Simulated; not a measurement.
Computed with DFT PBE, scalar-relativistic, plane waves, PAW. Settings: cutoff 420 eV, Γ-centred meshes spaced at most about 0.3 Å⁻¹, and about 0.25 Å⁻¹ or finer for metals (2π included), Gaussian smearing. No spin polarisation.

All energies are static (0 K, no zero-point motion).

Compare these two cells of GaS5, each relaxed at this level.

A.

```
Ga S
1.0
    -3.58061    3.58061    2.38843
     3.58061   -3.58061    2.38843
     3.58061    3.58061   -2.38843
Ga S
1 5
Direct
  0.00000 0.00000 0.00000
  0.75532 0.75532 0.51064
  0.24468 0.75532 0.00000
  0.75532 0.24468 0.00000
  0.24468 0.24468 0.48936
  0.50000 0.50000 0.00000
```

B.

```
Ga S
1.0
    -3.13784    3.13784    3.38269
     3.13784   -3.13784    3.38269
     3.13784    3.13784   -3.38269
Ga S
1 5
Direct
  0.00000 0.00000 0.00000
  0.61066 0.87771 0.48838
  0.50000 0.50000 0.00000
  0.38934 0.12229 0.51162
  0.87771 0.38934 0.26705
  0.12229 0.61066 0.73295
```

**Question.** Which is lower in energy, and by how much?

**Answer.** They are level within the accuracy (5 meV/atom apart, with A the lower in these runs). A has space group I4/mmm (No. 139), 20.4 Å³/atom and no gap on its mesh; B has space group I4/m (No. 87), 22.2 Å³/atom and no gap. Counting S atoms around Ga (those within 1.25 times the shortest such distance or 1.15 times the sum of covalent radii), A has Ga 6 and B has Ga 4. A holds S–S chains (shortest 2.39 Å); B holds S–S pairs (shortest 2.07 Å). Even the lower one lies +0.28 eV/atom against the reference forms of the elements (uncorrected), so neither is stable at this level. In A, around Ga lie 6 S at 2.39–2.48 Å; around S on a site of symmetry m2m lie 2 S at 2.39 Å, 1 Ga at 2.48 Å and 1 S at 2.59 Å; around S on a site of symmetry 4/mmm lie 2 Ga at 2.39 Å and 4 S at 2.59 Å. In B, Ga has 4 S at 2.56 Å; around S on a site of symmetry m lie 1 S at 2.07 Å, 1 S at 2.47 Å and 1 Ga at 2.56 Å; S on a site of symmetry 4/m has 4 S at 2.47 Å. Both come from invented guesses. The lowest form computed isn't among them: it has space group I-4 (No. 82), 19.9 Å³/atom and lies 70 meV/atom below the best shown.

The k mesh leaves some 4 meV/atom of noise in the energy of each metallic cell. Weakly bound directions are ill-defined at this level, which has no dispersion term (I4/m), and this can change margins and order among such cells. In I4/mmm, I4/m an odd number of electrons in the primitive cell allows no gap without spin; a larger cell or a magnetic state could open one. Cells relaxed within their symmetry can be saddle points. Some types were kept out of the candidates beforehand, so the set may lack a known form.
